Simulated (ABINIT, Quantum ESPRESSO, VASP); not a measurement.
## One calculation of TiSe, 3 ways

```
Ti Se
1.0
     0.00000    3.10300    3.10300
     3.10300    0.00000    3.10300
     3.10300    3.10300    0.00000
Ti Se
1 1
Direct
  0.00240 0.99970 0.00142
  0.24289 0.24226 0.26553
```

The cell comes from a database or a generator and needn't be the stable form of this composition.

Atoms were shifted at random by some hundredths of an Å from the given cell, which wasn't relaxed again for these runs.

Alike in all runs: task single point; functional PBE; k mesh 8 × 8 × 8; occupations fermi-dirac, width 0.05 eV; no spin polarisation; no spin-orbit coupling. A missing gap at this level doesn't show that the real crystal is a metal. Pressure is positive in compression and, in plane waves, holds the error of the finite cutoff.

```tsv
program and potentials	plane-wave cutoff (eV)	notes	band gap (eV)	pressure (GPa)	largest force (eV/Å)	energy over the undisturbed cell (meV/atom)
VASP, PBE PAW files Se, Ti_sv, 520 eV	520	-	no gap	-9.76	0.198	-
ABINIT, JTH PAW PBE v2.0	408	-	?	?	?	?
Quantum ESPRESSO, SSSP 1.3 efficiency PBE	748	-	no gap	-9.83	0.196	2.81
```

Estimate from the other rows what the run with ABINIT, JTH PAW PBE v2.0 gave.

No band gap; pressure -9.77 GPa; largest force 0.198 eV/Å; energy over the undisturbed cell 2.84 meV/atom. The other rows, which needn't bracket it: pressure -9.83 to -9.76; largest force 0.196 to 0.198; energy over the undisturbed cell 2.81.

Wall time of the runs with 2 atoms in the input: PBE single point in Quantum ESPRESSO, 3.7 min on one thread of Arm Neoverse V1. The hosts were shared with other jobs, which can slow a run. Quantum ESPRESSO was version 7.5.
